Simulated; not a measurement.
ZnSO₄: relaxed-ion elastic tensor

Level of theory: DFT PBE, scalar-relativistic, plane waves, PAW. Plane waves to 420 eV; Γ-centred k mesh 6×6×6; fixed occupations. No spin polarisation.

Relaxed structure:
```
Zn S O
1.0
     4.02380    0.00000    0.00000
     0.00000    4.02380    0.00000
     0.00000    0.00000    4.02380
Zn S O
1 1 4
Direct
  0.50000 0.50000 0.50000
  0.00000 0.00000 0.00000
  0.21316 0.21316 0.21316
  0.21316 0.78684 0.78684
  0.78684 0.78684 0.21316
  0.78684 0.21316 0.78684
```

The structure comes from a generated guess, relaxed at this level; another structure or a mixture of phases may lie lower.

Question: Give the relaxed-ion elastic constants (GPa, Voigt order xx yy zz yz xz xy, on the Cartesian axes of the cell above).

Answer:
```
174.8  94.8  94.8   0.0   0.0   0.0
 94.8 174.8  94.8   0.0   0.0   0.0
 94.8  94.8 174.8   0.0   0.0   0.0
  0.0   0.0   0.0  19.2   0.0   0.0
  0.0   0.0   0.0   0.0  19.2   0.0
  0.0   0.0   0.0   0.0   0.0  19.2
```

Question: Is the crystal stable against homogeneous strain?

Answer: Yes: the least eigenvalue of the tensor is 19.2 GPa.

Question: And the moduli of a polycrystal (Hill averages)?

Answer: B = 121 GPa, G = 26 GPa, E = 72 GPa, ν = 0.40.

Cost: the PBE elastic-constant run behind this (6 atoms in its input) needed 4.7 min on one thread of Arm Neoverse V2, with a peak memory of 0.42 GiB. Launch command: `dft run input.yaml --threads 1 --pin off --max-ram 2560MiB --backend cpu --events-out ev --progress --plain --runs-dir out`. The host was shared, and the program was a development build.
